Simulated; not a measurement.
All numbers below come from DFT PBE, scalar-relativistic, plane waves, PAW. All cells share a 420 eV cutoff and Γ-centred k meshes spaced at most about 0.3 Å⁻¹ (about 0.25 or finer for metals, 2π included). No spin polarisation.

These are static total energies at zero pressure.

Question: Order these relaxed structures of ZnCd₂Se₂S by energy, lowest first, with the energy over the lowest of them.
A.

```xyz
6
Lattice="5.0764 0.0000 0.0000 0.0000 5.0764 0.0000 0.0000 0.0000 5.8285" Properties=species:S:1:pos:R:3 pbc="T T T"
Zn    0.0000    0.0000    2.9142
Cd    2.5382    2.5382    4.2604
Cd    2.5382    2.5382    1.5681
Se    2.5382    0.0000    0.0000
Se    0.0000    2.5382    0.0000
S     0.0000    0.0000    0.0000
```

B.

```xyz
6
Lattice="2.1004 1.2127 10.3645 -2.1004 1.2127 10.3645 0.0000 -2.4254 10.3645" Properties=species:S:1:pos:R:3 pbc="T T T"
Zn    0.0000    0.0000    8.2227
Cd    0.0000    0.0000   25.4376
Cd    0.0000    0.0000    1.2981
Se    0.0000    0.0000    5.7400
Se    0.0000    0.0000   29.7096
S     0.0000    0.0000   22.8820
```

C.

```xyz
6
Lattice="3.9030 0.0000 0.0000 -1.9515 3.3801 0.0000 0.0000 0.0000 9.6413" Properties=species:S:1:pos:R:3 pbc="T T T"
Zn    0.0000    0.0000    4.8206
Cd    1.9515    1.1267    8.0604
Cd    0.0000    2.2534    1.5808
Se    1.9515    1.1267    3.3303
Se    0.0000    2.2534    6.3110
S     0.0000    0.0000    0.0000
```

Answer: B (0 meV/atom), C (188 meV/atom), A (743 meV/atom). Forms: B R3m; C P-3m1; A P4/mmm. Counting S or Se atoms around Cd and Zn (for each partner element, those within 1.25 times its shortest distance or 1.15 times the sum of covalent radii, where it is the nearest in units of that sum or under 1.3; the shortest distance is added where it is long for a bond): B has Zn 4, Cd 4; C has Zn 6, Cd 6; A has Zn 2 from 2.9 Å, Cd 4. Origin: A and C, invented; B, invented, then shaken at random and relaxed again.

Cells relaxed within their symmetry can be saddle points. Some types were kept out of the candidates beforehand, so the set may lack a known form.
